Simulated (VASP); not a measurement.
Set up this calculation in VASP 6.6.1, as the native input.

```yaml
Task: relaxation of cell and atoms
Functional: PBE
Potentials_or_basis: VASP PAW PBE potentials, release 64 (Zr_sv, H)
Cutoff: 520 eV
k_mesh: 6 × 6 × 5
Occupations: gaussian, width 0.15 eV
Spin: no spin polarisation
Further_INCAR_settings: PREC = Normal; ALGO = Fast; EDIFF = 0.0001; IBRION = 2; EDIFFG = -0.08; NSW = 24; ISIF = 3
```

The structure of ZrH lies in POSCAR:

```
ZrH
1.0
    3.2100000000      0.0000000000      0.0000000000
    0.0000000000      3.2100000000      0.0000000000
    0.0000000000      0.0000000000      4.5400000000
Zr H
2 2
Direct
    0.5000000000      0.0000000000      0.7500000000
    0.0000000000      0.5000000000      0.2500000000
    0.5000000000      0.5000000000      0.0000000000
    0.0000000000      0.0000000000      0.0000000000
```

The cell was built by a generator and needn't be a form met in nature.

The input as run:

INCAR

```
PREC = Normal
ENCUT = 520
EDIFF = 1E-4
ISMEAR = 0
SIGMA = 0.15
LREAL = False
LASPH = True
NELM = 60
ALGO = Fast
ISIF = 3
LWAVE = False
LCHARG = False
GGA = PE
IBRION = 2
NSW = 24
EDIFFG = -0.08
```

KPOINTS

```
Automatic mesh
0
Gamma
  6 6 5
```

Potentials or basis: VASP PAW PBE potentials, release 64 (Zr_sv, H).

The run is started by

```console
$ cat potpaw_PBE.64/Zr_sv/POTCAR potpaw_PBE.64/H/POTCAR > POTCAR
$ mpirun -np 1 vasp_std > vasp.out
```

Results of the run:

```yaml
Relaxed_volume: 13.18 Å³/atom
Relaxed_cell: a = 3.254 Å, b = 3.254 Å, c = 4.979 Å, α = 90.00°, β = 90.00°, γ = 90.00°
Space_group_after_relaxing_to_0.05_Å: P4/nmm (No. 129)
Energy_gained_by_relaxing: 140.8 meV/atom
Ionic_steps: 10
Pressure_after_relaxing: 0.2 GPa
Band_gap_on_the_k_mesh: none (metal or under the smearing width)
```

It took 44 s on 1 thread of Intel(R) Xeon(R) 6975P-C (Granite Rapids), on a shared host, peak memory 0.14 GiB.
